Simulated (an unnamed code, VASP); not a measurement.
One calculation of BeH2O2, two programs

```
Be H O
1.0
     4.83632    0.00000    0.00000
     0.00000    4.84435    0.00000
     0.00000    0.00000    5.79268
Be H O
4 8 8
Direct
  0.57945 0.17076 0.87493
  0.07945 0.32924 0.12507
  0.92055 0.82924 0.37493
  0.42055 0.67076 0.62507
  0.50190 0.42377 0.19442
  0.00190 0.07623 0.80558
  0.99810 0.57623 0.69442
  0.49810 0.92377 0.30558
  0.67363 0.74911 0.94468
  0.17363 0.75089 0.05532
  0.82637 0.25089 0.44468
  0.32637 0.24911 0.55532
  0.41494 0.27439 0.10663
  0.91494 0.22561 0.89337
  0.08506 0.72561 0.60663
  0.58506 0.77439 0.39337
  0.52433 0.83576 0.85637
  0.02433 0.66424 0.14363
  0.97567 0.16424 0.35637
  0.47567 0.33576 0.64363
```

Alike in both runs: task electric field gradients; functional PBE; k mesh 4 × 4 × 4; occupations fermi-dirac, width 0.02 eV; no spin polarisation.

|  | VASP | unnamed code |
| --- | --- | --- |
| version | VASP 6.6.1 | unnamed code |
| potentials or method | VASP PAW PBE potentials, release 64 (Be, H, O) | plane-wave PAW, scalar-relativistic |
| plane-wave cutoff (eV) | 520 | 420 |
| valence electrons in the cell | 64 | 64 |

```csv
,VASP,unnamed code,unnamed code less VASP
gap on the k mesh at the Fermi level (eV),5.46,5.47,+0.014
pressure (GPa),1.8,1.6,-0.14
largest component of the traceless stress (GPa),1.07,1.12,+0.057
rms of the force components (eV/Å),0.046,0.002,-0.0438
Vzz of the field gradient on the site that differs most (V/Å²),113.4,117.8,+4.34
```

Atom by atom the forces differ by 0.046 eV/Å (rms over components). The functional is the same, so the differences come from potentials, cutoffs and numerics.

A hybrid or GW would open this gap; PBE tends to underestimate it.

Cost of the runs:

- unnamed code: 22 s of wall time on 1 thread of an Arm Neoverse V2, started by `dft run input.yaml --threads 1 --pin off --max-ram 2560MiB --backend cpu --events-out ev --progress --plain --runs-dir out`.

Each run was timed once on a host shared with other jobs, which can slow it. A time includes anything else that the run computed. The unnamed code was a development build. These times show the scale of the cost.
